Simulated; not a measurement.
SrTe built on the zincblende prototype, relaxed with r2SCAN. Space group F-43m (No. 216), cubic; conventional cell a = 7.450 Å, 51.68 Å³ an atom. Sr has 4 Te at 3.23 Å; Te has 4 Sr at 3.23 Å.

The axes x, y and z are those of this cell:
```yaml
crystal:
  lattice:
    - [0.00000, 3.72483, 3.72483]
    - [3.72483, 0.00000, 3.72483]
    - [3.72483, 3.72483, 0.00000]
  atoms:
    - { symbol: Sr, position: [0.00000, 0.00000, 0.00000] }
    - { symbol: Te, position: [0.25000, 0.25000, 0.25000] }
```

Unstrained: With PBE the valence top lies at X and the conduction bottom at Γ, 2.766 eV higher; the smallest vertical gap, at Γ, is 2.909 eV. The r2SCAN gap is indirect, 3.226 eV (U to Γ), below the direct gap of 3.355 eV at Γ. With HSE06 the valence top lies at U and the conduction bottom at Γ, 3.558 eV higher; the smallest vertical gap, at Γ, is 3.678 eV. Meshes: PBE 6×6×6, r2SCAN 6×6×6, HSE06 4×4×4. Strains are changes of length per length. After each strain the atoms were relaxed again with r2SCAN within the symmetry that the strain leaves, so tilts or polar shifts that break it weren't tested; points keep the names that they have in the unstrained zone. Under uniaxial strain the other axes carry as much stress as the strained one: the cell is very soft in shear and may be mechanically unstable. The cell comes from a prototype generator: it can be a known phase or a hypothetical one. Spin polarisation is off.

Q: Estimate what uniaxial -5.51 % along z, other directions held does to the gap.

A: PBE: the gap goes from 2.766 to 2.827 eV (+0.061 eV); the edges go from X → Γ to Γ–X (0.99) → Γ. r2SCAN: the gap goes from 3.226 to 3.298 eV (+0.072 eV); the edges go from U → Γ to Γ–X (0.99) → Γ. HSE06: the gap goes from 3.558 to 3.634 eV (+0.076 eV); the edges go from U → Γ to Γ–X (0.99) → Γ. The r2SCAN energy rises by 11.7 meV an atom.

Q: Estimate what epitaxial +2.72 % in the xy plane, free normal strain -5.50 % does to the gap.

A: PBE: the gap goes from 2.766 to 2.679 eV (-0.087 eV); the edges go from X → Γ to Γ–X (0.91) → Γ. r2SCAN: the gap goes from 3.226 to 3.143 eV (-0.083 eV); the edges go from U → Γ to Γ–X (0.91) → Γ. HSE06: the gap goes from 3.558 to 3.471 eV (-0.087 eV); the edges go from U → Γ to Γ–X (0.91) → Γ. The r2SCAN energy rises by 0.9 meV an atom.

Q: Estimate what isotropic +4.08 % on every length does to the gap.

A: PBE: the gap goes from 2.766 to 2.491 eV (-0.275 eV); the edges go from X → Γ to Γ–K (0.83) → Γ. r2SCAN: the gap goes from 3.226 to 2.929 eV (-0.297 eV); the edges go from U → Γ to Γ–K (0.83) → Γ. HSE06: the gap goes from 3.558 to 3.242 eV (-0.316 eV); the edges go from U → Γ to Γ–K (0.67) → Γ. The r2SCAN energy rises by 49.5 meV an atom.

No spin-orbit coupling is included; it can move band edges with weight on the heavy atoms by tenths of an eV.

Where an edge lies off the special points, it is a point of the mesh or the k point where a search put PBE's edge or least direct gap, reused for the other functionals, whose own edges may lie a little apart.

The meshes of the hybrids are coarse, so their gaps aren't converged to the digits shown.

Time and hardware: 15 timed runs behind this (inputs of 2 atoms) took 3.3 to 84 s of wall time each (median 8.6 s), on 2 to 4 threads of Arm Neoverse N1 (where recorded). Of these: PBE single point (3 runs), 3.3 to 3.8 s each on 4 threads; r2SCAN single point (4 runs), 6.8 to 8.7 s each on 2 to 4 threads; PBE band structure, 7.9 s on 2 threads; PBE relaxation, 8.6 s on 2 threads; r2SCAN relaxation, 20 s on 2 threads; HSE06 single point (4 runs), 70 to 84 s each on 2 to 4 threads. Launch command of the longest: `dft run input.yaml --threads 2 --pin off --max-ram 2211MiB --backend cpu --events-out ev --progress --plain --runs-dir out`. This isn't a like-for-like benchmark. Some hosts were shared, and the program was a development build.
